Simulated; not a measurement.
# LiAlO2: the band gap up the ladder of functionals

One table from this session's results is given with a row withheld; the runs are named, their logs left out.

The runs shown are made with an electronic-structure code. PAW datasets, plane waves. All values are calculated for a non-magnetic cell, which may be hypothetical.

## Starting point

The cell was relaxed beforehand with r2SCAN.

Space group R-3m (No. 166), trigonal; a = 2.797 Å, c = 14.161 Å in the conventional setting, 7.99 Å³ an atom. Li has 6 O at 2.10 Å; Al has 6 O at 1.91 Å; O has 3 Al at 1.91 Å and 3 Li at 2.10 Å.

As a file:

```cif
data_structure
_symmetry_space_group_name_H-M 'R-3m:H'
_symmetry_Int_Tables_number 166
_cell_length_a 2.7967
_cell_length_b 2.7967
_cell_length_c 14.1605
_cell_angle_alpha 90.000
_cell_angle_beta 90.000
_cell_angle_gamma 120.000
_cell_volume 95.92
loop_
_atom_site_label
_atom_site_type_symbol
_atom_site_symmetry_multiplicity
_atom_site_Wyckoff_symbol
_atom_site_fract_x
_atom_site_fract_y
_atom_site_fract_z
_atom_site_occupancy
Li1 Li 3 a 0.00000 0.00000 0.00000 1
Al1 Al 3 b 0.33333 0.66667 0.16667 1
O1 O 6 c 0.00000 0.00000 0.23846 1
```

The first run:

Contents of input.yaml:

```yaml
crystal:
  lattice:
    - [1.39832553, 0.8073236211, 4.7201814179]
    - [-1.39832553, 0.8073236211, 4.7201814179]
    - [0.0, -1.6146472423, 4.7201814179]
  atoms:
    - { symbol: Li, position: [1.0, 0.0, 0.0] }
    - { symbol: Al, position: [0.5, 0.5, 0.5] }
    - { symbol: O, position: [0.2384574646, 0.2384574646, 0.2384574646] }
    - { symbol: O, position: [0.7615425354, 0.7615425354, 0.7615425354] }
kpoints:
  mp_grid: { grid: [10, 10, 10] }
  band_path:
    path:
      - [[0.0, 0.0, 0.0], [0.5, 0.5, 0.5], [0.813830995369, 0.186169004631, 0.5]]
      - [[0.5, -0.186169004631, 0.186169004631], [0.5, 1.184987032283e-17, -2.348962613787e-17], [0.0, 0.0, 0.0], [0.3430845023155, -0.3430845023155, 1.023526805896e-17]]
      - [[0.6569154976845, 2.369974064567e-17, 0.3430845023155], [0.5, 2.369974064567e-17, 0.5], [0.0, 0.0, 0.0]]
    npoints: 10
hamiltonian:
  xc: pbe
scf:
  occupations: { method: fermi_dirac, width: 0.02 }
  n_extra_bands: 5
output:
  forces: true
  stress: true
  eigenvalues: true
```

The run is started by

```bash
$ dft run input.yaml --threads 2 --pin off --max-ram 2211MiB --backend cpu --events-out ev --progress --plain --runs-dir out
```

Steps of the session up to this table: PBE bands along the symmetry lines; r2SCAN; Single point with HSE06; PBE0; LDA; Quasiparticle levels, G0W0@PBE; DDH-PBE0; Hartree-Fock; r2SCANh at the same geometry.

One of the session's tables, all rows but one given; the rest of the session is left out.

| level | gap (eV) |
| --- | --- |
| PBE | 6.55 |
| r2SCAN | 7.47 |
| HSE06 | 8.42 |
| PBE0 | 9.18 |
| LDA | ? |
| G0W0@PBE (95 empty bands) | 9.24 |
| G0W0@PBE (236 empty bands) | 9.45 |
| DDH-PBE0 | 9.98 |
| Hartree-Fock | 17.89 |
| r2SCANh | 8.39 |

**Question.** Estimate the row for LDA.

The run gave: gap (eV): 6.49. In the column «gap (eV)» it is the lowest.

Meshes: PBE 10×10×10, r2SCAN 10×10×10, HSE06 8×8×8, PBE0 8×8×8, LDA 10×10×10, DDH-PBE0 8×8×8, Hartree-Fock 8×8×8, r2SCANh 8×8×8

The gap runs from 6.49 eV (LDA) to 17.89 eV (Hartree-Fock). Against G0W0@PBE, PBE is short by 2.90 eV, at 69 % of it, and r2SCAN 79 %. PBE0 lies 0.75 eV above HSE06, which differs from it by screening the long-range exchange. Hartree-Fock lies above G0W0@PBE by 8.4 eV. The G0W0 figures hold for the stated bands, cutoff and mesh and aren't extrapolated.

Limits of these values: Warnings in the runs' records: stress exchange threshold loose, stress scf threshold loose.

Cost: 10 timed runs behind this (inputs of 4 atoms) took 3.4 s to 15 min of wall time each (median 3.9 min), on 2 threads of Arm Neoverse N1. Of these: LDA single point, 3.4 s; PBE band structure, 4.2 s; r2SCAN single point, 9.4 s; PBE0 single point, 3.9 min; HSE06 single point, 4 min; r2SCANh single point, 5.7 min. The times give a sense of scale, and aren't a controlled comparison. The hosts were shared, and the program was a development build.
